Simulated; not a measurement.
## Two states of GaNiF6

```
Ga Ni F
1.0
     2.43888    4.25195    0.00415
    -2.46048    4.26442   -0.02197
     0.03060   -2.84800    4.36809
Ga Ni F
1 1 6
Direct
  0.45443 0.53401 0.49173
  0.95257 0.03679 0.00265
  0.24061 0.59859 0.73803
  0.91355 0.20097 0.77701
  0.60836 0.91150 0.76893
  0.75590 0.40891 0.23735
  0.12701 0.74976 0.21666
  0.38547 0.08584 0.19256
```

The numbers come from plane-wave PAW DFT: PBE, with U_eff = 3.82 eV on Ni d (all-electron-ortho-atomic projectors), 420 eV, 5×5×4 (shifted by 0.5, 0.5, 0 steps) k points, fermi-dirac occupations (width 0.1 eV). Nothing was relaxed.

State A: Ni2 up (collinear spin). State B: no moments (no spin polarisation).

Compare the two self-consistent states.

State A is lower by 96.6 meV an atom at zero smearing; in free energy at this smearing B lies +89.0 meV an atom from A.

```
state  free energy (meV/atom)  largest moment in a small sphere (μB)  net moment (μB/cell)  gap on mesh (eV)  pressure (GPa)  largest force (eV/Å)
    A                     0.0                                   0.78                  1.00              1.01             9.9                  6.40
    B                    89.0                                   0.00                  0.00             metal             9.7                  6.27
```

Origin: a cell with some sites substituted, so it need not be a known compound. Caveats: an odd or shifted mesh can miss the band edges, so this level's true gap may be smaller; atoms or cell far from equilibrium; gaps of Fe, Co and Ni magnets come out low on these datasets; odd electron count without spin polarisation, so a magnetic state may lie lower; the Fermi level lies in a narrow band between gaps, which spin or distortion may split; the k mesh is coarse if the cell is a metal.

Timing: of two timed runs behind this (inputs of 8 atoms), the shorter took 26 s of wall time and the longer 49 s, on one thread (processor not recorded). The program was a development build.
